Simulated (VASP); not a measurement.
Ni5C2, a slab with vacuum:

```
CELL_PARAMETERS angstrom
2.49200 0.00000 0.00000
-1.24600 2.15814 0.00000
0.00000 0.00000 23.08600
ATOMIC_POSITIONS crystal
Ni 0.00000 0.00000 0.28156
Ni 0.33333 0.66667 0.36966
Ni 0.66667 0.33333 0.45777
Ni 0.00000 0.00000 0.54587
Ni 0.33333 0.66667 0.63398
C 0.33333 0.66667 0.71844
C 0.66667 0.33333 0.71844
```

The cell was built by a generator and needn't be a form met in nature.

Base run:

- Program: VASP 6.6.1
- Functional: PBE
- Potentials or basis: VASP PAW PBE potentials, release 64 (Ni, C)
- Cutoff: 520 eV
- k mesh: 12 × 12 × 1
- Occupations: fermi-dirac, width 0.05 eV
- Spin: collinear spin, ferromagnetic start
- Starting moments: [1.0, 1.0, 1.0, 1.0, 1.0, 0.0, 0.0] μB

Its results: band gap on the k mesh none (metal or under the smearing width); net moment 2.96 μB per cell; site moments Ni +0.66, +0.68, +0.64, +0.58, +0.44; C -0.02, +0.03 μB; largest force 1.029 eV/Å.

The run is repeated on the same cell with these changes: functional from PBE to LDA; potentials or basis from VASP PAW PBE potentials, release 64 (Ni, C) to VASP PAW LDA potentials, release 64 (Ni, C). What comes out?

Band gap on the k mesh none (metal or under the smearing width); net moment 2.64 μB per cell; site moments Ni +0.59, +0.62, +0.56, +0.49, +0.39; C -0.01, +0.03 μB; largest force 0.931 eV/Å.

Wall times with 7 atoms in the input: LDA single point, 9.9 min; PBE single point, 11 min. They ran on one MPI rank of Intel Xeon Platinum 8488C (Sapphire Rapids). Launch command: `mpirun -np 1 vasp_std > vasp.out`. Each time covers all that its run computed. The hosts were shared with other jobs, which can slow a run.
